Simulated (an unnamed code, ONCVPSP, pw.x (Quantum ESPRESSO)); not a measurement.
What a changed setting does to a pw.x run (fcc Si)

Potential: optimised norm-conserving Vanderbilt (ONCV), ONCVPSP 4.0.1.1 (patched build), PBE; core [Ne], reference 3s1.75 3p2.25; waves: 3s: rc 2.00 bohr, ncon 4, nbas 9, qcut 2.7 1/bohr, 2 projectors, debl 1.8 Ha; 3p: rc 1.70 bohr, ncon 4, nbas 9, qcut 4.4 1/bohr, 2 projectors, debl 1.6 Ha; d scattering state at 0.05 Ha: rc 2.10 bohr, ncon 3, nbas 6, qcut 5.4 1/bohr, 2 projectors, debl 3.1 Ha; local part: polynomial inside 1.60 bohr (lpopt 5, dvloc0 6 Ha); core correction: Teter function, fcfact 2.25, rcfact 1.15.

The reference run (k-mesh 15³, cutoffs 135/540 Ry, Fermi–Dirac 0.01 Ry, mixing_beta 0.4, conv_thr 1e-9, no spin) gives 1.16 GPa at 14.425 Å³/atom, where all-electron LAPW gives 0.32 GPa. This run, with its own iteration cap, changes ecutwfc (ecutrho with it) to 8, a wrong or extreme entry chosen on purpose.

```
&control
  calculation='scf', prefix='x', pseudo_dir='./', outdir='./tmp', tstress=.true., disk_io='none'
/
&system
  ibrav=0, nat=1, ntyp=1, ecutwfc=8, ecutrho=32, nbnd=9,
  occupations='smearing', smearing='fd', degauss=0.01
/
&electrons
  conv_thr=1e-09, mixing_beta=0.4, electron_maxstep=70
/
ATOMIC_SPECIES
Si 1.0 Si.UPF
CELL_PARAMETERS angstrom
  0.00000000 1.93209559 1.93209559
  1.93209559 0.00000000 1.93209559
  1.93209559 1.93209559 0.00000000
ATOMIC_POSITIONS crystal
Si 0.0000 0.0000 0.0000
K_POINTS automatic
15 15 15 0 0 0
```

```bash
pw.x < Si.scf.in > Si.scf.out
```

Task: How does the run end?

Result: It converges in 6 iterations; the free energy moves by +392.3 meV/atom and the pressure by -4.70 GPa. The result is not a property of the crystal.

```
Message from routine setup:
     using ibrav=0 with symmetry is DISCOURAGED, use correct ibrav instead
     lattice parameter (alat)  =       5.1635  a.u.
     unit-cell volume          =      97.3447 (a.u.)^3
     number of electrons       =         4.00
     number of Kohn-Sham states=            9
     kinetic-energy cutoff     =       8.0000  Ry
     charge density cutoff     =      32.0000  Ry
     scf convergence threshold =      1.0E-09
     Exchange-correlation= PBE
     number of k points=   120  Fermi-Dirac smearing, width (Ry)=  0.0100
     iteration #  1     ecut=     8.00 Ry     beta= 0.40
     total energy              =      -8.00383003 Ry
     estimated scf accuracy    <       0.00397666 Ry
     iteration #  2     ecut=     8.00 Ry     beta= 0.40
     total energy              =      -8.00355877 Ry
     estimated scf accuracy    <       0.00123838 Ry
     iteration #  3     ecut=     8.00 Ry     beta= 0.40
     total energy              =      -8.00360970 Ry
     estimated scf accuracy    <       0.00000412 Ry
     iteration #  4     ecut=     8.00 Ry     beta= 0.40
     total energy              =      -8.00361012 Ry
     estimated scf accuracy    <       0.00000005 Ry
     iteration #  5     ecut=     8.00 Ry     beta= 0.40
     total energy              =      -8.00361013 Ry
     estimated scf accuracy    <          3.7E-09 Ry
     iteration #  6     ecut=     8.00 Ry     beta= 0.40
     the Fermi energy is    10.8707 ev
!    total energy              =      -8.00361013 Ry
     estimated scf accuracy    <          2.3E-12 Ry
     smearing contrib. (-TS)   =      -0.00199313 Ry
     The total energy is F=E-TS. E is the sum of the following terms:
     one-electron contribution =       4.67967235 Ry
     hartree contribution      =       0.02649601 Ry
     xc contribution           =      -2.66188686 Ry
     ewald contribution        =     -10.04589851 Ry
     convergence has been achieved in   6 iterations
          total   stress  (Ry/bohr**3)                   (kbar)     P=      -35.39
     Message from routine punch:
     Nothing written, as per user request (disk_io='none')
```

The run took about 1 s on one core of a shared host (Neoverse-N1, 64 threads, 124 GiB, load 59).

The version of Quantum ESPRESSO was 7.5.
